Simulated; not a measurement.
# LaTl3 (AuCu3 type): zero-pressure volume and bulk modulus with r²SCAN

One table from this session's results is given with a row withheld; the runs are named, their logs left out.

Program: an electronic-structure code. Level of theory: DFT r²SCAN, scalar-relativistic, plane waves, PAW. These are calculated values, not measurements.

1 further run of the same task is left out (it didn't finish).

### The structure to begin with

It takes space group Pm-3m (No. 221, cubic). The conventional cell has a = 4.799 Å, b = 4.799 Å, c = 4.799 Å, α = 90.00°, β = 90.00°, γ = 90.00°. Around La (site symmetry m-3m) lie 12 Tl at 3.39 Å. Tl (site symmetry 4/mmm) has 4 La at 3.39 Å and 8 Tl at 3.39 Å as nearest neighbours.

Coordinates:

```cif
data_structure
_symmetry_space_group_name_H-M 'Pm-3m'
_symmetry_Int_Tables_number 221
_cell_length_a 4.7990
_cell_length_b 4.7990
_cell_length_c 4.7990
_cell_angle_alpha 90.000
_cell_angle_beta 90.000
_cell_angle_gamma 90.000
_cell_volume 110.52
loop_
_atom_site_label
_atom_site_type_symbol
_atom_site_symmetry_multiplicity
_atom_site_Wyckoff_symbol
_atom_site_fract_x
_atom_site_fract_y
_atom_site_fract_z
_atom_site_occupancy
La1 La 1 a 0.00000 0.00000 0.00000 1
Tl1 Tl 3 c 0.00000 0.50000 0.50000 1
```

At PBE, an earlier run found 3.42 GPa for this cell of 27.631 Å³/atom (6×6×6 mesh), metallic. The cell is compressed at this level.

Set-up of the first run:

The input, input.yaml:

```yaml
crystal:
  lattice:
    - [4.7989986337, 0.0, 0.0]
    - [0.0, 4.7989986337, 0.0]
    - [0.0, 0.0, 4.7989986337]
  atoms:
    - { symbol: La, position: [0.0, 0.0, 0.0] }
    - { symbol: Tl, position: [0.0, 0.5, 0.5] }
    - { symbol: Tl, position: [0.5, 0.5, 0.0] }
    - { symbol: Tl, position: [0.5, 0.0, 0.5] }
basis:
  ecutwfc: 500
  ecutrho_ratio: 4
kpoints:
  mp_grid: { grid: [6, 6, 6] }
hamiltonian:
  xc: r2scan
scf:
  occupations: { method: gaussian, width: 0.05 }
output:
  forces: true
  stress: true
  eigenvalues: true
```

Command:

```bash
> dft run input.yaml --threads 4 --pin off --max-ram 6144MiB --backend cpu --events-out ev --progress --plain --runs-dir out
```

Among the steps run: At the given cell; Stepping to 28.048 Å³/atom; Stepping to 28.762 Å³/atom; Volume × 0.98 of the new zero; Volume × 1.02 of the new zero; Volume × 0.96 of the new zero; Volume × 1.04 of the new zero.

One of the session's tables, all rows but one given; the rest of the session is left out.

It belongs to the step «Energy and pressure against volume». 

```
volume (Å³/atom)  energy (meV/atom)  pressure (GPa)
          27.612               7.98            2.31
          28.187               1.93            1.09
          28.762               0.00            0.01
          29.337                  ?               ?
          29.913               6.69           -1.80
```

Estimate the missing values for volume (Å³/atom) = 29.337.

Worked estimate for «energy (meV/atom)». A straight line through the neighbours (28.762, 0.00) and (29.913, 6.69) gives 0.00 + (6.69 − 0.00) × (29.337 − 28.762) / (29.913 − 28.762) = 3.34; a parabola fitted to 3 rows on both sides gives 1.58.

As computed: energy (meV/atom): 1.73; pressure (GPa): -0.95. In «energy (meV/atom)» the line misses by +1.61 and the parabola by -0.15.

Wall-clock times with 4 atoms in the input, where recorded: PBE single point, 0.64 s; r2SCAN single point (7 runs), 1.4 to 1.6 s each. They ran on 4 threads of Intel Xeon 6975P-C (Granite Rapids). Each time covers all that its run computed. The hosts were shared, and the program was a development build.
